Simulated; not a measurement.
The cell is GeSnHH (chair-type functionalised monolayer); cell and atoms were relaxed with r2SCAN. In-plane lattice: a = 4.340 Å, b = 4.340 Å, γ = 120.0°; thickness between the outer nuclei 4.04 Å. Around Ge lie 1 H at 1.54 Å and 3 Sn at 2.62 Å; around Sn lie 1 H at 1.72 Å and 3 Ge at 2.62 Å; around H lie 1 Ge at 1.54 Å; around H lie 1 Sn at 1.72 Å.

```
Ge Sn H
1.0
     4.34041    0.00000    0.00000
    -2.17021    3.75891    0.00000
     0.00000    0.00000   31.86627
Ge Sn H
1 1 2
Direct
  0.33333 0.66667 0.32603
  0.66667 0.33333 0.30158
  0.33333 0.66667 0.37424
  0.66667 0.33333 0.24757
```
The sheet repeats along a and b alone.

The questions ask for values computed with a plane-wave code on this geometry. No spin polarisation. The prototype was imposed, so other structures may be more stable.

Given (12×12×1 mesh): The r2SCAN gap is direct at Γ: 1.06 eV.

Question: What does LDA give for the gap (12×12×1 mesh)?

Answer: LDA gives a direct gap of 0.64 eV at Γ. The gap differs by -0.42 eV from r2SCAN's.

Question: What does PBE give for the gap (12×12×1 mesh)?

Answer: With PBE the gap is 0.78 eV and direct, at Γ. The gap differs by -0.28 eV from r2SCAN's.

Question: Estimate the gap with r2SCAN0 on 6×6×1.

Answer: The r2SCAN0 gap is direct at Γ: 2.14 eV. The gap differs by +1.08 eV from r2SCAN's.

Question: Order these levels by the gap that they give, smallest first.
A. r2SCAN
B. PBE0
C. LC-ωPBE
D. r2SCAN0
E. PBE
F. LDA
G. HSE06

Answer: F (0.64 eV), E (0.78 eV), A (1.06 eV), G (1.42 eV), B (2.02 eV), D (2.14 eV), C (5.59 eV).

Spin-orbit coupling is left out, which matters wherever the heavy atoms make up the band edges.

The meshes of the hybrids are coarse, so their gaps aren't converged to the digits shown.

For some runs the program warns that the potential is rough where the density is thin, which bears on empty states near the vacuum.

Run times: 9 timed runs behind this (inputs of 4 atoms) needed 6.3 s to 5.6 min of wall time each (median 34 s), on 4 threads of Intel Xeon Platinum 8375C (Ice Lake). Of these: LDA single point, 6.3 s; PBE relaxation, 14 s; r2SCAN single point, 15 s; PBE0 single point, 2.5 min; HSE06 single point, 2.5 min; LC-wPBE single point, 5.6 min. Launch command: `dft run input.yaml --threads 4 --pin off --max-ram 5529MiB --backend cpu --events-out ev --progress --plain --runs-dir out`. The times give a sense of scale, and aren't a controlled comparison. The hosts were shared with other jobs. The program was a development build.
